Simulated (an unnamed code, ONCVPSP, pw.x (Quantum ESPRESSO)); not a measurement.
# Equation-of-state test of one ONCV potential (Mo)

molybdenum, optimised norm-conserving Vanderbilt (ONCV), made with ONCVPSP 4.0.1.1 (patched build) (PBE, scalar-relativistic). Core [Kr], reference 4d5 5s1. Waves: 5s: rc 2.60 bohr, ncon 4, nbas 8, qcut 2.4 1/bohr, 2 projectors, debl 1.6 Ha; p scattering state at 0.28 Ha: rc 2.80 bohr, ncon 4, nbas 7, qcut 3 1/bohr, 2 projectors, debl 3.2 Ha; 4d: rc 1.70 bohr, ncon 5, nbas 9, qcut 6 1/bohr, 2 projectors, debl 2.4 Ha. Local part: polynomial inside 1.55 bohr (lpopt 5, dvloc0 6 Ha). Core correction: none.

In the p channel the program set the typed energies aside and used 0.050, 3.250 Ha.

Atomic tests: cutoffs needed: 18 Ha and 60 Ha (the cutoffs (Ha) at which the residual kinetic energy of the hardest occupied pseudo-wave falls to 1 and 0.1 mHa per electron); ghost test: no bound ghost flagged; GHOST(+) flagged for s at 49.8 eV, p at 107.7 eV; largest excitation error: +79 meV (all-electron minus pseudo) for 4d4 5s0, out of 4 test configurations.

Crystal test: bcc Mo in pw.x 7.5, no spin, 15³ k-points, Fermi–Dirac smearing 0.01 Ry, cutoffs 140/560 Ry. The reference is all-electron LAPW (unnamed code) with the same functional, mesh and smearing; V0 and B0 come from Birch–Murnaghan fits to the pressures at five volumes. Errors are pseudo minus all-electron; Δ is the rms difference of the E(V) curves that follow from these fits, minima aligned, over ±6 % about the mean V0. Mesh and smearing are coarse, so the numbers serve the comparison and aren't converged zero-temperature values; the lattice is a test structure that the element need not adopt.

All-electron: a0 = 3.162 Å (V0 = 15.80 Å³/atom), B0 = 259.2 GPa.

How far does the potential miss the all-electron equation of state?

mean pressure error (GPa): -2.74; a0 (Å): 3.150; a0 error (%): -0.37; B0 error (%): -6.7; Δ (meV/atom): 10.0. The largest radius (2.80 bohr) exceeds half the bond length (2.59 bohr), so the spheres overlap, which is one possible source of error among others.

```csv
V (Å³/atom),P all-electron (GPa),P pseudo (GPa)
15.012,14.82,10.54
15.407,6.93,3.55
15.802,-0.00,-2.62
16.197,-6.08,-8.06
16.592,-11.41,-12.85
```

At the middle volume, how do free energy and pressure move when the wave cutoff is lowered (ecutrho kept at four times it)?

```tsv
cutoff (Ry)	shift of F (meV/atom)	shift of P (GPa)
63	+18.8	-0.46
84	+11.5	+0.01
112	+2.1	-0.17
```

Input at the middle volume:

```
&control
  calculation='scf', prefix='x', pseudo_dir='./', outdir='./tmp', tstress=.true., disk_io='none'
/
&system
  ibrav=0, nat=1, ntyp=1, ecutwfc=140, ecutrho=560, nbnd=10,
  occupations='smearing', smearing='fd', degauss=0.01
/
&electrons
  conv_thr=1e-09, mixing_beta=0.4, electron_maxstep=70
/
ATOMIC_SPECIES
Mo 1.0 Mo.UPF
CELL_PARAMETERS angstrom
  -1.58082582 1.58082582 1.58082582
  1.58082582 -1.58082582 1.58082582
  1.58082582 1.58082582 -1.58082582
ATOMIC_POSITIONS crystal
Mo 0.0000 0.0000 0.0000
K_POINTS automatic
15 15 15 0 0 0
```

```bash
pw.x < Mo.scf.in > Mo.scf.out
```

Lines of the output:

```
Message from routine setup:
     using ibrav=0 with symmetry is DISCOURAGED, use correct ibrav instead
     lattice parameter (alat)  =       5.1742  a.u.
     unit-cell volume          =     106.6372 (a.u.)^3
     number of electrons       =         6.00
     number of Kohn-Sham states=           10
     kinetic-energy cutoff     =     140.0000  Ry
     charge density cutoff     =     560.0000  Ry
     scf convergence threshold =      1.0E-09
     Exchange-correlation= PBE
     number of k points=   120  Fermi-Dirac smearing, width (Ry)=  0.0100
     iteration #  1     ecut=   140.00 Ry     beta= 0.40
     total energy              =     -16.15096718 Ry
     estimated scf accuracy    <       0.14917190 Ry
     iteration #  2     ecut=   140.00 Ry     beta= 0.40
     total energy              =     -16.15058288 Ry
     estimated scf accuracy    <       0.02117642 Ry
     iteration #  3     ecut=   140.00 Ry     beta= 0.40
     total energy              =     -16.15462330 Ry
     estimated scf accuracy    <       0.00047955 Ry
     iteration #  4     ecut=   140.00 Ry     beta= 0.40
     negative rho (up, down):  1.197E-07 0.000E+00
     total energy              =     -16.15478947 Ry
     estimated scf accuracy    <       0.00014290 Ry
     iteration #  5     ecut=   140.00 Ry     beta= 0.40
     total energy              =     -16.15482055 Ry
     estimated scf accuracy    <       0.00000107 Ry
     iteration #  6     ecut=   140.00 Ry     beta= 0.40
     total energy              =     -16.15482362 Ry
     estimated scf accuracy    <       0.00000050 Ry
     iteration #  7     ecut=   140.00 Ry     beta= 0.40
     the Fermi energy is    13.8813 ev
!    total energy              =     -16.15482398 Ry
     estimated scf accuracy    <          2.8E-10 Ry
     smearing contrib. (-TS)   =      -0.00297113 Ry
     The total energy is F=E-TS. E is the sum of the following terms:
     one-electron contribution =       9.57940895 Ry
     hartree contribution      =       0.37836853 Ry
     xc contribution           =      -4.18160455 Ry
     ewald contribution        =     -21.92802577 Ry
     convergence has been achieved in   7 iterations
          total   stress  (Ry/bohr**3)                   (kbar)     P=      -26.18
     Message from routine punch:
     Nothing written, as per user request (disk_io='none')
```

The run at the middle volume (120 k-points, 7 iterations) took about 64 s on one core of a shared host (Neoverse-N1, 64 threads, 124 GiB, load 54).
